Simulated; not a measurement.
# Calculated gradients around a point defect for WS2 with Se replacing S

Defect: Se replacing S, neutral cell, 36 atoms; a supercell of WS2 (space group P6_3/mmc) built from an entry of the Crystallography Open Database (COD), with the ions relaxed around the defect (PBE).

```xyz
36
Lattice="6.3600 0.0000 0.0000 -4.7700 8.2619 0.0000 0.0000 0.0000 12.5000" Properties=species:S:1:pos:R:3 pbc="T T T"
W    -0.0003    1.8362    3.1166
W    -1.5910    4.5906    3.1150
W    -3.1802    7.3435    3.1150
W     3.1797    1.8371    3.1143
W     1.5904    4.5906    3.1152
W    -0.0004    7.3432    3.1150
W     1.6019    0.9099    9.3905
W     0.0004    3.6880    9.3891
W    -1.5908    6.4235    9.4030
W     4.7586    0.9091    9.3904
W     3.1801    3.6722    9.3940
W     1.5915    6.4274    9.3988
Se    0.0002    1.8356    7.6559
S    -1.5954    4.5992    7.8272
S    -3.1746    7.3340    7.8290
S     3.1803    1.8365    7.8241
S     1.5959    4.6006    7.8263
S    -0.0047    7.3323    7.8291
S     1.5890    0.9185    1.5467
S    -0.0002    3.6717    1.5471
S    -1.5903    6.4259    1.5460
S     4.7704    0.9183    1.5468
S     3.1796    3.6724    1.5459
S     1.5898    6.4261    1.5462
S     0.0002    1.8374   10.9358
S    -1.5911    4.5861   10.9669
S    -3.1802    7.3446   10.9694
S     3.1802    1.8362   10.9637
S     1.5917    4.5901   10.9648
S     0.0009    7.3436   10.9689
S     1.5917    0.9171    4.6830
S    -0.0003    3.6747    4.6833
S    -1.5904    6.4258    4.6845
S     4.7677    0.9170    4.6830
S     3.1797    3.6726    4.6847
S     1.5899    6.4260    4.6847
```

Atoms are numbered from 1 in the order listed; like atoms form one site, named after its first atom.

The defect sits at fractional position (0.1667, 0.2222, 0.6125).

All values are calculated (DFT, r2SCAN, plane waves and PAW, scalar-relativistic, 500 eV cutoff, Γ-centred 4×3×2 k-points, Fermi–Dirac smearing 0.01 eV), not measured.

Conventions: |V_zz| ≥ |V_yy| ≥ |V_xx|, η = (V_xx − V_yy)/V_zz, C_Q = eQV_zz/h.

Moments used: Q(33S) = -69.40 mb. A dash for C_Q marks nuclei without such a moment.

The last gradient column comes from a run on the pure host: its own cell of 6 atoms at the same lattice, r2SCAN, 12×12×3 k-points, ions relaxed with PBE. Small differences can come from the two k-meshes. The host run has forces up to 0.2 eV/Å, so its positions are off equilibrium and its gradients hang on them.

(1) What gradients do the nuclei at and around the defect feel?

Answers

(1) The run is not spin-polarised.

| site | atoms alike | distance (Å) | V_zz (10²¹ V/m²) | η | C_Q (MHz) | V_zz (η) in the pure host |
| --- | --- | --- | --- | --- | --- | --- |
| Se | 1 | 0.00 | -6.03 | 0.00 | – | S -4.63 (0.00) |
| W7 | 1 | 2.54 | -17.06 | 0.10 | – | -17.44 (0.00) |
| W10 | 1 | 2.54 | -17.04 | 0.10 | – | -17.44 (0.00) |
| W8 | 1 | 2.54 | -16.95 | 0.10 | – | -17.44 (0.00) |
| S16 | 1 | 3.18 | -4.75 | 0.07 | 7.97 | -4.63 (0.00) |
| S15 | 1 | 3.20 | -4.66 | 0.05 | 7.82 | -4.63 (0.00) |
| S14 | 1 | 3.20 | -4.68 | 0.04 | 7.86 | -4.63 (0.00) |
| S18 | 1 | 3.20 | -4.65 | 0.04 | 7.81 | -4.63 (0.00) |
| S17 | 1 | 3.20 | -4.69 | 0.04 | 7.87 | -4.63 (0.00) |
| W5 | 2 | 5.54 | -17.48 | 0.00 | – | -17.44 (0.00) |
| S21 | 1 | 7.81 | -4.64 | 0.01 | 7.78 | -4.63 (0.00) |

The nearest sites are listed, then the nearest (where missing) and the farthest of each element: 11 of 30 sites, with |V_zz| up to 17.53 on the others.

Against the pure host, among the host's own atoms, the gradient tensor moves most on W7 at 2.54 Å, by 3.17 along its most changed direction (V_zz from -17.44 to -17.06); on S21, the farthest listed (7.81 Å), it moves by 0.02.

The impurity has 3 W at 2.54 Å; also 7 S at 3.18–3.28 Å.

The defect repeats with the cell of 36 atoms, so it feels its images. S16 and S21 lie about as near to a second image as to the first, so V_zz and η there (zeros too) aren't those beside a lone defect. The shape of the repeated cell lowers the symmetry of the defect's site from 3m to 1, so η and the spread among like neighbours partly reflect the cell. Without spin–orbit coupling the gradients at and beside W can be off by some per cent, at some sites by more. At these positions the forces reach 0.3 eV/Å with r2SCAN.

The run took 3.5 min of wall time (13 min of CPU time) and 4.9 GiB at its peak, on 4 threads of Arm Neoverse V1 (aarch64; 8 cores open to the job, memory cap 8.0 GiB, no GPU), a shared host with a load of 0.6 a core.
